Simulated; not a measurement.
**Polymorphs of BeBr3F4**

Computed with an electronic-structure code, DFT PBE, scalar-relativistic, plane waves, PAW. All cells share a 420 eV cutoff and Γ-centred k meshes spaced at most about 0.3 Å⁻¹ (about 0.25 or finer for metals, 2π included). No spin polarisation.

Energies over the elements count from the elements' standard structures at the same level (F₂ as a molecule), with no fitted energy shifts. The references include crystalline Br.

All energies are static (0 K, no zero-point motion). Larger cells and other orderings weren't all tried, so the list isn't exhaustive. Weakly bound directions are ill-defined at this level, which has no dispersion term (Pm, Amm2, P2/m at 21.9 Å³/atom, P2/m at 17.9 Å³/atom), and this can change margins and order among such cells. In Pm, Amm2, P2/m at 21.9 Å³/atom, P2/m at 17.9 Å³/atom an odd number of electrons in the primitive cell allows no gap without spin; a larger cell or a magnetic state could open one. The reference form of Br is held partly by dispersion forces, which this level lacks.

Invented guesses were relaxed alike, and ends that match in structure were merged. ΔE counts from the first row. Coordination counts F atoms around Be and Br (those within 1.25 times the shortest such distance or 1.15 times the sum of covalent radii; a plus sign parts nearer from farther groups; the shortest distance is added where it is long for a bond; a slash parts the counts of unlike sites).

```csv
#,reached from,type and space group,atoms,Å³/atom,coordination,ΔE (meV/atom),gap on mesh (eV)
1,Fe3NiP4 type (Pm),Pm (No. 6),8,23.4,"Be 4, Br 1/2/6 from 3.9 Å",0,0.00
2,Cs3LiCl4 type (Amm2),Amm2 (No. 38),8,17.3,"Be 2+2, Br 1/4+3 from 3.1 Å",111,0.00
3,"LiFe3O4 type (P-1), changed on relaxing",P2/m (No. 10),8,21.9,"Be 2, Br 2/4 from 3.6 Å/4+2 from 3.9 Å",156,0.00
4,TiCu3O4 type (P2/m),P2/m (No. 10),8,17.9,"Be 2, Br 2/4+4 from 3.4 Å",231,0.00
```

The lowest: Space group Pm (No. 6), monoclinic, a = 6.460 Å, b = 3.017 Å, c = 9.729 Å, β = 99.0°. Be is surrounded by 4 F at 1.58–1.65 Å; Br on its first site is surrounded by 2 F at 1.98–2.01 Å; around Br on its second site lie 1 F at 1.90 Å and 1 Br at 2.56 Å; Br on its third site has 1 Br at 2.56 Å and 2 Br at 3.02 Å; F on its first site is surrounded by 1 Be at 1.59 Å and 1 Br at 1.98 Å; 3 more sites not described. Its energy over the elements is −1.34 eV/atom. A negative formation energy is needed for stability but isn't enough: competing phases decide. An observed structure of this formula, if there is one, may be missing.

Space group Pm (No. 6). a = 6.460 Å, b = 3.017 Å, c = 9.729 Å, α = 90.00°, β = 98.99°, γ = 90.00°
```
atom  site  symmetry       x       y       z
  Be    1b         m  0.4685  0.5000  0.8491
  Br    1b         m  0.9418  0.5000  0.7513
  Br    1a         m  0.4356  0.0000  0.3439
  Br    1a         m  0.0857  0.0000  0.1793
   F    1b         m  0.6337  0.5000  0.7438
   F    1b         m  0.2517  0.5000  0.7479
   F    1a         m  0.4884  0.0000  0.9184
   F    1a         m  0.6946  0.0000  0.4663
```

The second: Space group Amm2 (No. 38), orthorhombic, a = 7.092 Å, b = 3.052 Å, c = 12.806 Å. Be is surrounded by 2 F at 1.51 Å and 2 F at 1.76 Å; Br on a site of symmetry m is surrounded by 1 Br at 2.50 Å; Br on a site of symmetry mm2 is surrounded by 1 F at 1.85 Å and 2 Br at 2.50 Å; F on a site of symmetry mm2 is surrounded by 1 Br at 1.85 Å; 2 more sites not described. Counting F atoms around Be and Br, the first has Be 4, Br 1/2/6 from 3.9 Å and the second has Be 2+2, Br 1/4+3 from 3.1 Å. The first holds Br–Br pairs (shortest 2.56 Å); the second holds Br–Br units of three or more atoms (shortest 2.50 Å). Cells relaxed within their symmetry can be saddle points.

```yaml
crystal:
  lattice:
    - [7.09197, 0.00000, 0.00000]
    - [0.00000, 1.52586, 6.40303]
    - [0.00000, -1.52586, 6.40303]
  atoms:
    - { symbol: Be, position: [0.00000, 0.51158, 0.51158] }
    - { symbol: Br, position: [0.25930, 0.27472, 0.27472] }
    - { symbol: Br, position: [0.50000, 0.13209, 0.13209] }
    - { symbol: Br, position: [0.74070, 0.27472, 0.27472] }
    - { symbol: F, position: [0.50000, 0.98745, 0.98745] }
    - { symbol: F, position: [0.18503, 0.56977, 0.56977] }
    - { symbol: F, position: [0.00000, 0.94338, 0.94338] }
    - { symbol: F, position: [0.81497, 0.56977, 0.56977] }
```

Some types were kept out of the candidates beforehand, so the set may lack a known form.
